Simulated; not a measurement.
Method: DFT PBE, scalar-relativistic, plane waves, PAW. Settings: cutoff 420 eV, Γ-centred meshes spaced at most about 0.3 Å⁻¹, and about 0.25 Å⁻¹ or finer for metals (2π included), Gaussian smearing. No spin polarisation.

Formation energies are uncorrected and refer to the elements' standard structures at the same level (Cl₂ as a molecule).

These are static total energies at zero pressure. Only the structures computed here compete, so a lower one can exist.

A search for Zr₂Cl gave 5 distinct relaxed structures. Coordination counts Cl atoms around Zr (those within 1.25 times the shortest such distance or 1.15 times the sum of covalent radii). Cells relaxed within their symmetry can be saddle points.

Question: Which structure of Zr₂Cl came out lowest?

Answer: The one with the anti-2H molybdenite type, space group P6_3/mmc (No. 194), reached from: 2H molybdenite type (P6_3/mmc). It has a = 3.289 Å, c = 13.088 Å, 20.4 Å³/atom, no gap on the mesh. Zr has 3 Cl at 2.78 Å and 9 Zr at 3.13–3.29 Å; Cl has 6 Zr at 2.78 Å and 6 Cl at 3.29 Å. Its energy over the elements is −0.63 eV/atom. A negative formation energy is needed for stability but isn't enough: competing phases decide. An observed structure of this formula, if there is one, may be missing.

```
CELL_PARAMETERS angstrom
3.28866 0.00000 0.00000
-1.64433 2.84807 0.00000
0.00000 0.00000 13.08834
ATOMIC_POSITIONS crystal
Zr 0.33333 0.66667 0.59496
Zr 0.66667 0.33333 0.09496
Zr 0.33333 0.66667 0.90504
Zr 0.66667 0.33333 0.40504
Cl 0.33333 0.66667 0.25000
Cl 0.66667 0.33333 0.75000
```

Question: How much higher is the R3m structure with 20.6 Å³/atom and coordination Zr 3 (reached from: 3R molybdenite type (R3m))?

Answer: 32 meV/atom. It has the anti-3R molybdenite type. It has no gap on its mesh.

Question: How much higher is the Pmma structure with 33.6 Å³/atom and coordination Zr 1 (reached from: random cell with space group Pmma)?

Answer: 0.43 eV/atom. It has no gap on its mesh.

Some candidate types were left out of the draw beforehand, so a known form may be missing.
